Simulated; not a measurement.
Space group I4/mmm (No. 139). a = 3.030 Å, b = 3.030 Å, c = 12.826 Å, α = 90.00°, β = 90.00°, γ = 90.00°
```
atom  site  symmetry       x       y       z
  Mg    4e       4mm  0.5000  0.5000  0.1656
  Zn    2a     4/mmm  0.0000  0.0000  0.0000
   O    4e       4mm  0.0000  0.0000  0.1683
   O    2b     4/mmm  0.5000  0.5000  0.0000
```

Equation of state of this Mg2ZnO3 structure (not necessarily the ground state), with shape and atoms relaxed at each volume where symmetry leaves them free. Method: DFT PBE, scalar-relativistic, plane waves, PAW.

Settings: cutoff 420 eV, Γ-centred mesh 12×12×12 on the computed 6-atom cell, Gaussian smearing of 0.02 eV; no spin polarisation.

| V (Å³/atom) | E − E(largest V) (meV/atom) | P (GPa) | gap on mesh (eV) |
| --- | --- | --- | --- |
| 8.634 | 45.19 | 25.91 | 2.97 |
| 8.928 | 5.23 | 17.80 | 2.77 |
| 9.223 | -20.96 | 10.90 | 2.59 |
| 9.517 | -35.43 | 5.02 | 2.42 |
| 9.811 | -39.93 | 0.00 | 2.26 |
| 10.106 | -35.89 | -4.28 | 2.10 |
| 10.400 | -24.58 | -7.94 | 1.96 |
| 10.792 | 0.00 | -12.00 | 1.79 |

Problem. Fit a third-order Birch–Murnaghan equation, E = E0 + (9V0B0/16)·[(x − 1)³B0' + (x − 1)²(6 − 4x)] with x = (V0/V)^(2/3), to E(V).

Solution. V0 = 9.81 Å³/atom, B0 = 154 GPa, B0' = 4.3.

The cell was found from a structure generator's guess, not taken from experiment.

One of the runs behind this, the PBE cell relaxation (6 atoms in its input), took 18 s of wall time on one thread of Intel Xeon 6975P-C (Granite Rapids), with a peak memory of 0.57 GiB. Launch command: `dft run input.yaml --threads 1 --pin off --max-ram 2560MiB --backend cpu --events-out ev --progress --plain --runs-dir out`. The host was shared with other jobs. The program was a development build.
